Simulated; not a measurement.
## Relaxing arsenic (dhcp)

All numbers below come from an electronic-structure code, DFT, PBEsol, plane waves (420 eV) with PAW, scalar-relativistic. The PAW files were generated under PBE, with cores re-solved for the functional.

k-point mesh 12×12×4, Fermi-Dirac smearing 0.1 eV, no spin polarisation. Cell and atoms relax.

Starting structure:

```yaml
crystal:
  lattice:
    - [2.9579811701, 0.0, 0.0]
    - [-1.478990585, 2.5616868372, 0.0]
    - [0.0, 0.0, 9.6607665014]
  atoms:
    - { symbol: As, position: [0.0, 0.0, 0.0] }
    - { symbol: As, position: [0.0, 0.0, 0.5] }
    - { symbol: As, position: [0.3333333333, 0.6666666667, 0.25] }
    - { symbol: As, position: [0.6666666667, 0.3333333333, 0.75] }
hamiltonian:
  xc: pbesol
  pseudopotentials:
    kind: paw
    paw:
      As: "pseudopotentials/As.paw"
basis:
  ecutwfc: 420
  fft_grid_basis: typed
kpoints:
  mp_grid: { grid: [12, 12, 4], shift: [0, 0, 0] }
magnetization:
  spin_polarized: false
scf:
  occupations: { method: fermi_dirac, width: 0.1 }
relax:
  max_steps: 60
  f_tol: 0.01
  cell: {}
output:
  write_density: true
  write_potential: true
  elf: true
  volumetric_format: npy
```

Problem. The pressure at the start is 0.5 GPa. By how much does the volume change?

Solution. From 18.30 to 18.42 Å³ per atom, 0.7 %. The final cell has a = 2.933 Å, c = 9.887 Å (c/a = 3.371).

Problem. How much energy does the relaxation gain?

Solution. 2.8 meV per atom.

Timing: the PBEsol relaxation behind this (4 atoms in its input) took 22 s of wall time on 2 threads of Arm Neoverse V1. The host was shared, so the time is rough. The program was a development build.
